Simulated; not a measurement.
**AlGa₅As₆ and its competing phases**

These are results of DFT PBE, scalar-relativistic, plane waves, PAW, not measurements. Settings: cutoff 420 eV, Γ-centred meshes spaced at most about 0.3 Å⁻¹ (2π included), Gaussian smearing. No spin polarisation.

The zero of energy is the elements' standard structures at the same level; no fitted shifts are applied.

All energies are static (0 K, no zero-point motion). The reference form of As is held partly by dispersion forces, which this level lacks.

The competitors are the elements and 7 reference phases of this chemical system (from databases or known types: Al3Ga, Al3GaAs4, AlAs, AlGa3, AlGaAs2, Ga3As, GaAs), relaxed at the same level; other known phases may be missing.

The candidate was reached from: Al and Ga ordered on zinc blende sites.

```yaml
crystal:
  lattice:
    - [4.06015, 0.00000, 0.00000]
    - [-2.03007, 3.51619, 0.00000]
    - [0.00000, 0.00000, 19.89048]
  atoms:
    - { symbol: Al, position: [0.00000, 0.00000, 0.00020] }
    - { symbol: Ga, position: [0.33333, 0.66667, 0.83337] }
    - { symbol: Ga, position: [0.66667, 0.33333, 0.66679] }
    - { symbol: Ga, position: [0.00000, 0.00000, 0.50002] }
    - { symbol: Ga, position: [0.33333, 0.66667, 0.33324] }
    - { symbol: Ga, position: [0.66667, 0.33333, 0.16641] }
    - { symbol: As, position: [0.00000, 0.00000, 0.87541] }
    - { symbol: As, position: [0.33333, 0.66667, 0.70847] }
    - { symbol: As, position: [0.66667, 0.33333, 0.54176] }
    - { symbol: As, position: [0.00000, 0.00000, 0.37498] }
    - { symbol: As, position: [0.33333, 0.66667, 0.20824] }
    - { symbol: As, position: [0.66667, 0.33333, 0.04112] }
```

The lowest competing mixture at this composition:

| phase | space group | source | share of atoms | ΔE_f (eV/atom) |
| --- | --- | --- | --- | --- |
| AlAs | F-43m (No. 216) | COD | 0.1667 | -0.487 |
| GaAs | F-43m (No. 216) | COD | 0.8333 | -0.352 |

Question: What are the hull's energy here, the candidate's formation energy and its margin?

Answer: The hull lies at -0.375 eV/atom, the weighted sum of the last column. The candidate has -0.374 eV/atom, which is level with it within the noise. The candidate matches no cell in the subsets of the Crystallography Open Database and the Materials Project at hand.
